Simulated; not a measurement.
All numbers below come from an electronic-structure code, DFT PBE, scalar-relativistic, plane waves, PAW. All cells share a 420 eV cutoff and Γ-centred k meshes spaced at most about 0.3 Å⁻¹ (about 0.25 or finer for metals, 2π included). Spin is collinear in cells that carry moments; the others ran without spin or lost their moments.

These are static total energies at zero pressure.

**Question.** Order these relaxed structures of YbRh₂ by energy, lowest first, with the energy over the lowest of them.
A. (parallel moments up to 0.3 μB) Space group P4/mbm (No. 127), tetragonal, a = 5.115 Å, c = 4.502 Å. Around Yb lie 8 Rh at 2.94 Å and 4 Yb at 3.62 Å; around Rh lie 5 Rh at 2.56–2.67 Å and 4 Yb at 2.94 Å.
B. (parallel moments up to 0.3 μB) Space group P6/mmm (No. 191), hexagonal, a = 4.468 Å, c = 3.144 Å. Around Yb lie 12 Rh at 3.02 Å and 2 Yb at 3.14 Å; Rh has 3 Rh at 2.58 Å, 6 Yb at 3.02 Å and 2 Rh at 3.14 Å.
C. (no moments) Space group Fd-3m (No. 227), cubic, a = 7.525 Å. Yb is surrounded by 12 Rh at 3.12 Å and 4 Yb at 3.26 Å; Rh has 6 Rh at 2.66 Å and 6 Yb at 3.12 Å.

**Answer.** C (0 meV/atom), A (262 meV/atom), B (275 meV/atom). Forms: C cubic Laves (C15) type, Fd-3m; A P4/mbm; B P6/mmm. Counting all near atoms (those within 1.25 times the shortest distance at each site; a plus sign parts nearer from farther groups): C has Yb 16, Rh 6+6; A has Yb 8+4, Rh 5+4; B has Yb 14, Rh 3+8. Origin: A and B, invented; C, reached from a cell as deposited in COD, among other starts.

For metals, differences of a few meV/atom aren't resolved. The 4f shell of Yb is treated without a Hubbard U. Another magnetic order may lie lower. Cells relaxed within their symmetry can be saddle points. Some types were kept out of the candidates beforehand, so the set may lack a known form.
